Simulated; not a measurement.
System: HfGa2, a cell derived from the structure in space group 141 by a strain and random displacements, 12 atoms in the cell.

```yaml
crystal:
  lattice:
    - [-0.00484, -3.97369, 0.04153]
    - [3.90507, 0.00484, -0.03154]
    - [-2.04933, 1.85380, 12.36378]
  atoms:
    - { symbol: Hf, position: [0.16485, 0.60715, 0.70053] }
    - { symbol: Hf, position: [0.41837, 0.34655, 0.20003] }
    - { symbol: Hf, position: [0.24995, 0.19954, 0.89697] }
    - { symbol: Hf, position: [0.99400, 0.48273, 0.40111] }
    - { symbol: Ga, position: [0.30175, 0.76811, 0.05203] }
    - { symbol: Ga, position: [0.57244, 0.51510, 0.55671] }
    - { symbol: Ga, position: [0.05752, 0.02484, 0.54740] }
    - { symbol: Ga, position: [0.82361, 0.29836, 0.04455] }
    - { symbol: Ga, position: [0.47859, 0.95265, 0.36843] }
    - { symbol: Ga, position: [0.72841, 0.65999, 0.87186] }
    - { symbol: Ga, position: [0.88811, 0.86760, 0.22225] }
    - { symbol: Ga, position: [0.68995, 0.14350, 0.72299] }
```
Lattice in Å, positions in fractions of it.

Theory: PBE, plane waves, PAW datasets (generated soft set 1).

Cutoff 420 eV; k-mesh 3×3×1 Γ-centred; Fermi–Dirac smearing of 0.15 eV; no spin polarisation; no spin–orbit coupling.

As given, the pressure is 14.70 GPa.

| atom | Fx (eV/Å) | Fy (eV/Å) | Fz (eV/Å) |
| --- | --- | --- | --- |
| Hf1 | 0.655 | 0.452 | 0.377 |
| Hf2 | 0.580 | 1.433 | -0.068 |
| Hf3 | -0.886 | -0.123 | 0.018 |
| Hf4 | -1.534 | -0.198 | -0.571 |
| Ga5 | 0.552 | -0.353 | -0.378 |
| Ga6 | 0.376 | -0.401 | -0.922 |
| Ga7 | 0.782 | -0.151 | 0.349 |
| Ga8 | -0.609 | 0.067 | 0.390 |
| Ga9 | 0.105 | 0.170 | 0.449 |
| Ga10 | 1.386 | -0.297 | 0.226 |
| Ga11 | -0.044 | -1.189 | 0.117 |
| Ga12 | -1.361 | 0.590 | 0.013 |

The cell is scaled to 98 % of its volume at fixed fractional coordinates. What happens?

The pressure increases by 3.46 GPa to 18.16 GPa, a clamped-ion bulk modulus of about 171 GPa at this volume, and the free energy changes by +32.7 meV/atom.

| atom | Fx (eV/Å) | Fy (eV/Å) | Fz (eV/Å) |
| --- | --- | --- | --- |
| Hf1 | 0.704 | 0.483 | 0.441 |
| Hf2 | 0.608 | 1.533 | -0.030 |
| Hf3 | -0.947 | -0.139 | -0.027 |
| Hf4 | -1.615 | -0.222 | -0.648 |
| Ga5 | 0.586 | -0.369 | -0.394 |
| Ga6 | 0.395 | -0.423 | -0.970 |
| Ga7 | 0.818 | -0.161 | 0.364 |
| Ga8 | -0.643 | 0.072 | 0.407 |
| Ga9 | 0.111 | 0.182 | 0.501 |
| Ga10 | 1.463 | -0.315 | 0.265 |
| Ga11 | -0.045 | -1.266 | 0.102 |
| Ga12 | -1.435 | 0.627 | -0.010 |

The stress includes the program's correction for the finite plane-wave basis.

The k-mesh is coarse, so these values belong to this mesh and can lie far from the converged ones.
